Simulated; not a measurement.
Computed with DFT PBE, scalar-relativistic, plane waves, PAW. All cells share a 420 eV cutoff and Γ-centred k meshes spaced about 0.3 Å⁻¹ or finer (0.25 for metals, 2π included). No spin polarisation.

All energies are static (0 K, no zero-point motion).

Two forms of Li2AlO were relaxed alike.

A.

```cif
data_structure
_symmetry_space_group_name_H-M 'P-3m1'
_symmetry_Int_Tables_number 164
_cell_length_a 3.0422
_cell_length_b 3.0422
_cell_length_c 12.3705
_cell_angle_alpha 90.000
_cell_angle_beta 90.000
_cell_angle_gamma 120.000
_cell_volume 99.15
loop_
_atom_site_label
_atom_site_type_symbol
_atom_site_symmetry_multiplicity
_atom_site_Wyckoff_symbol
_atom_site_fract_x
_atom_site_fract_y
_atom_site_fract_z
_atom_site_occupancy
Li1 Li 2 d 0.66667 0.33333 0.94204 1
Li2 Li 2 c 0.00000 0.00000 0.82636 1
Al1 Al 2 d 0.33333 0.66667 0.40786 1
O1 O 2 d 0.33333 0.66667 0.88692 1
```

B.

```cif
data_structure
_symmetry_space_group_name_H-M 'R3m:H'
_symmetry_Int_Tables_number 160
_cell_length_a 3.3501
_cell_length_b 3.3501
_cell_length_c 16.7362
_cell_angle_alpha 90.000
_cell_angle_beta 90.000
_cell_angle_gamma 120.000
_cell_volume 162.67
loop_
_atom_site_label
_atom_site_type_symbol
_atom_site_symmetry_multiplicity
_atom_site_Wyckoff_symbol
_atom_site_fract_x
_atom_site_fract_y
_atom_site_fract_z
_atom_site_occupancy
Li1 Li 3 a 0.00000 0.00000 0.23170 1
Li2 Li 3 a 0.66667 0.33333 0.12714 1
Al1 Al 3 a 0.00000 0.00000 0.01296 1
O1 O 3 a 0.00000 0.00000 0.12054 1
```

Question: Which is lower in energy, and by how much?

Answer: B is lower, by 11 meV/atom. A has space group P-3m1 (No. 164), 12.4 Å³/atom and no gap on its mesh; B has space group R3m (No. 160), 13.6 Å³/atom and no gap. Counting Al or Li atoms around O (for each partner element, those within 1.25 times its shortest distance or 1.15 times the sum of covalent radii, where it is the nearest in units of that sum or under 1.3), A has O 7 and B has O 5. The lower one is the more open, so pressure narrows the difference. In A, Li on its first site is surrounded by 3 O at 1.88 Å, 1 O at 2.12 Å and 6 Li at 2.27 Å; Al has 9 Al at 2.88–3.04 Å and 3 Li at 3.39 Å; around O lie 6 Li at 1.88–1.91 Å and 1 Li at 2.12 Å; 1 more site not described. In B, Li on its first site is surrounded by 1 O at 1.86 Å, 3 Li at 2.61 Å and 3 Al at 2.72 Å; Al is surrounded by 1 O at 1.80 Å and 6 Li at 2.72 Å; O is surrounded by 1 Al at 1.80 Å and 4 Li at 1.86–1.94 Å; 1 more site not described. Both come from trial cells of a structure search.

For metals, differences of a few meV/atom aren't resolved. In R3m an odd number of electrons in the primitive cell allows no gap without spin; a larger cell or a magnetic state could open one. Trial moments fell under 0.15 μB along the way in P-3m1 and R3m; another start might hold them. B has imaginary phonons (to 62i cm⁻¹ on its k mesh, which matters in a metal), so it may be a saddle point. With atoms moved at random, A came back.

Wall times, where recorded: PBE single point (4 runs, 4 to 8 atoms), 5 to 7.2 s each on one thread; PBE cell relaxation (2 runs, 4 to 8 atoms), 38 to 39 s each on one thread; PBE phonon run, 18 min on 3 threads. They ran on Intel Xeon Platinum 8488C (Sapphire Rapids). Launch command of the longest: `dft run input.yaml --threads 3 --pin off --max-ram 7680MiB --backend cpu --events-out ev --progress --plain --runs-dir out`. This isn't a like-for-like benchmark. The hosts were shared with other jobs. The program was a development build.
